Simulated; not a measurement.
**LiBr: a single-point run**

Aim: a sound single-point run of LiBr. The structure is shown as the input types it. The cell is built on a prototype (wurtzite) and needn't be the phase found in nature.

Computed with an electronic-structure code (density functional or hybrid calculation with the settings of its input, plane waves (as first typed), unless a step's input says otherwise).

### Step 1. The system as given

Symmetry: P6_3mc, No. 186, hexagonal system. The conventional cell has a = 4.158 Å, b = 4.158 Å, c = 6.687 Å, α = 90.00°, β = 90.00°, γ = 120.00°. Li (site symmetry 3m) has 4 Br at 2.53 to 2.54 Å as nearest neighbours. Br (site symmetry 3m) is surrounded by 4 Li at 2.53 to 2.54 Å.

As a file:

```cif
data_structure
_symmetry_space_group_name_H-M 'P6_3mc'
_symmetry_Int_Tables_number 186
_cell_length_a 4.1577
_cell_length_b 4.1577
_cell_length_c 6.6867
_cell_angle_alpha 90.000
_cell_angle_beta 90.000
_cell_angle_gamma 120.000
_cell_volume 100.11
loop_
_atom_site_label
_atom_site_type_symbol
_atom_site_symmetry_multiplicity
_atom_site_Wyckoff_symbol
_atom_site_fract_x
_atom_site_fract_y
_atom_site_fract_z
_atom_site_occupancy
Li1 Li 2 b 0.33333 0.66667 0.99773 1
Br1 Br 2 b 0.33333 0.66667 0.37727 1
```

### Step 2. Input and run

input.yaml

```yaml
crystal:
  lattice:
    - [4.1577479399, 0.0, 0.0]
    - [-2.0788739699, 3.6007153385, 0.0]
    - [0.0, 0.0, 6.6866727807]
  atoms:
    - { symbol: Li, position: [0.3333333333, 0.6666666667, -0.002269307] }
    - { symbol: Li, position: [0.6666666667, 0.3333333333, 0.497730693] }
    - { symbol: Br, position: [0.3333333333, 0.6666666667, 0.377269307] }
    - { symbol: Br, position: [0.6666666667, 0.3333333333, 0.877269307] }
kpoints:
  mp_grid: { grid: [6, 6, 4] }
hamiltonian:
  xc: r2scan
scf:
  occupations: { method: fixed }
  n_extra_bands: 5
  mixing: { beta: 5.0 }
  max_iter: 60
output:
  forces: true
  stress: true
  eigenvalues: true
```

Started as:

```console
dft run input.yaml --threads 4 --pin off --max-ram 3686MiB --backend cpu --events-out ev --progress --plain --runs-dir out
```

**Question.** How will this run end, and is anything wrong with its input?

The program refused the input before any cycle. The line that matters: «invalid value for `scf.mixing.beta`: must be finite and in (0, 1]; got 5»

Look at the input: scf.mixing.beta is 5.0. The program checks this value's range before starting, and it fails the check.

Remedy: delete scf.mixing.beta (the default then holds).

Run time: the run behind this (4 atoms in its input) lasted 0.01 s of wall time on 4 threads (processor not recorded). The program was a development build.
